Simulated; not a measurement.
Level of theory: DFT PBE, scalar-relativistic, plane waves, PAW. Settings: cutoff 420 eV, Γ-centred meshes spaced at most about 0.3 Å⁻¹, and about 0.25 Å⁻¹ or finer for metals (2π included), Gaussian smearing. No spin polarisation.

Each guess is relaxed in cell and atoms at zero pressure, on a coarse mesh first where it starts far from rest and then on a converged one. The steps can't lower the symmetry of the start, but it can rise. Energies are static (0 K, no zero-point motion).

Two unrelaxed guesses for AsPb₄:

A.

```xyz
5
Lattice="0.0000 4.6191 4.6191 4.6191 0.0000 4.6191 4.6191 4.6191 0.0000" Properties=species:S:1:pos:R:3 pbc="T T T"
As    0.0000    0.0000    0.0000
Pb    1.1086    3.5105    3.5105
Pb    1.1086    1.1086    1.1086
Pb    3.5105    1.1086    3.5105
Pb    3.5105    3.5105    1.1086
```

B.

```xyz
5
Lattice="-3.3053 3.3053 3.5170 3.3053 -3.3053 3.5170 3.3053 3.3053 -3.5170" Properties=species:S:1:pos:R:3 pbc="T T T"
As    0.0000    0.0000    0.0000
Pb    1.7933    1.7933    3.5169
Pb    1.5120    1.5120    0.0000
Pb    1.7932   -1.7932    3.5170
Pb   -1.7932    1.7932    3.5170
```

Question: Which guess leads to the lower structure, and by how much?

Answer: B ends lower, by 0.46 eV/atom. A: F-43m at 39.4 Å³/atom → F-43m at 67.9 Å³/atom; B: I4/mmm at 30.7 Å³/atom → I4/mmm at 34.1 Å³/atom. Counting Pb atoms around As (those within 1.25 times the shortest such distance or 1.15 times the sum of covalent radii), the end of A and the end of B both have As 4. End of A. Conventional cell: a = 11.076 Å. As has 4 Pb at 2.79 Å; around Pb lie 1 As at 2.79 Å and 3 Pb at 3.28 Å. End of B. Conventional cell: a = 7.361 Å, c = 6.286 Å. As has 4 Pb at 2.95 Å and 8 Pb at 3.87 Å; Pb has 1 As at 2.95 Å, 4 Pb at 3.19–3.22 Å and 2 As at 3.87 Å.

Ends held by symmetry can be saddle points. Neither end is the lowest form computed: that has space group Im-3m (No. 229) and lies 49 meV/atom below the better end. Even the lowest of the cells shown lies +0.25 eV/atom against the elements. Spin–orbit coupling, which can matter for Pb, is left out. Some structure types and database cells were kept out of the candidates from the start, so a known form may be missing.
